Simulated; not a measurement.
# Formation energy of CrB$_{2}$W

```xyz
4
Lattice="3.0104 0.0000 0.0000 0.0000 1.5376 4.1010 0.0000 -1.5376 4.1010" Properties=species:S:1:pos:R:3 pbc="T T T"
Cr    0.0000    0.0000    1.1571
B     1.5052    0.0000    4.6362
B     0.0000    0.0000    3.6280
W     1.5052    0.0000    6.9829
```

The cell comes from a relaxation on PAW files under the same functional, begun from a database entry that needn't be the ground state.

All numbers are PBE results (scalar-relativistic) from the program, with a Γ-centred 12×13×13 k mesh, Fermi–Dirac smearing of 0.05 eV, no spin polarisation. Methods: LAPW: all electrons, basis error target 0.5 meV/atom; PAW: frozen-core files, cutoff 420 eV; norm-conserving: pseudopotentials, cutoff 1279 eV.

The elements are taken as B alpha-B12, Cr AFM bcc, W bcc, each relaxed on PAW files under the same functional and computed by the same method as the compound; zero-point and thermal terms are left out.

Spin polarisation is left out, though a magnetic state may lie lower. Spin–orbit coupling is left out, which matters for the heavy atoms. The norm-conserving files are those that the library serves for this functional.

Q: What is the formation energy by LAPW, and how far do the other methods lie from it?

A: -0.437 eV/atom; PAW -1.3 meV/atom; norm-conserving +0.2 meV/atom. The compound is bound against these elements; other compounds of the system weren't compared.

Q: Give the LAPW value for one formula unit in kJ/mol.

A: -0.437 eV/atom × 4 atoms × 96.485 kJ/(mol·eV) = -168.7 kJ/mol, at zero temperature and without zero-point motion.

Q: How does the cell move when LAPW relaxes it further?

A: It takes no step: the LAPW pressure of 0.00 GPa and the forces already lie within the run's tolerances.

Cost: 4 timed runs behind this (inputs of 4 atoms) needed 24 s to 7 min of wall time each, on 2 threads of Intel Xeon Platinum 8259CL (Skylake/Cascade Lake). Launch command: `dft run input.yaml --threads 2 --pin off --max-ram 6144MiB --backend cpu --events-out ev --progress --plain --runs-dir out`. The hosts were shared, so the times are rough. The program was a development build.
